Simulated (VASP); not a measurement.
In2SbAs, 4 atoms in the cell. Symmetry: R3m, No. 160, trigonal system. Conventional cell: a = 4.521 Å, b = 4.521 Å, c = 21.596 Å, α = 90.00°, β = 90.00°, γ = 120.00°. Around In (site symmetry 3m) lie 3 As at 2.72 Å and 1 Sb at 2.82 Å. In (site symmetry 3m) has 1 As at 2.62 Å and 3 Sb at 2.80 Å as nearest neighbours. Sb (site symmetry 3m) has 4 In at 2.80 to 2.82 Å as nearest neighbours. As (site symmetry 3m) has 4 In at 2.62 to 2.72 Å as nearest neighbours. The cell comes from a database or a generator and needn't be the stable form of this composition.

```yaml
Program: VASP 6.6.1
Task: band structure
Functional: PBEsol
Potentials_or_basis: VASP PAW PBE potentials, release 64 (In_d, Sb, As)
Cutoff: 520 eV
k_mesh: 3 × 3 × 3
Occupations: gaussian, width 0.02 eV
Spin: no spin polarisation
Further_INCAR_settings: ALGO = Normal; EDIFF = 1e-06
```

Potentials or basis: VASP PAW PBE potentials, release 64 (In_d, Sb, As).

Command:

```console
$ cat potpaw_PBE.64/In_d/POTCAR potpaw_PBE.64/Sb/POTCAR potpaw_PBE.64/As/POTCAR > POTCAR
$ cp INCAR.step1 INCAR
$ cp KPOINTS.step1 KPOINTS
$ mpirun -np 1 vasp_std > vasp.out
$ cp INCAR.step2 INCAR
$ cp KPOINTS.step2 KPOINTS
$ mpirun -np 1 vasp_std > vasp.out
```

Hardware: 1 thread of Intel(R) Xeon(R) Platinum 8259CL CPU @ 2.50GHz (Skylake/Cascade Lake), with other jobs on the host.

How long does it take, and how much memory?

Run time: 3.8 min on 1 thread of Intel(R) Xeon(R) Platinum 8259CL CPU @ 2.50GHz (Skylake/Cascade Lake), with other jobs on the host, peak memory 0.56 GiB. Counts: scf iterations 8, k points 135.
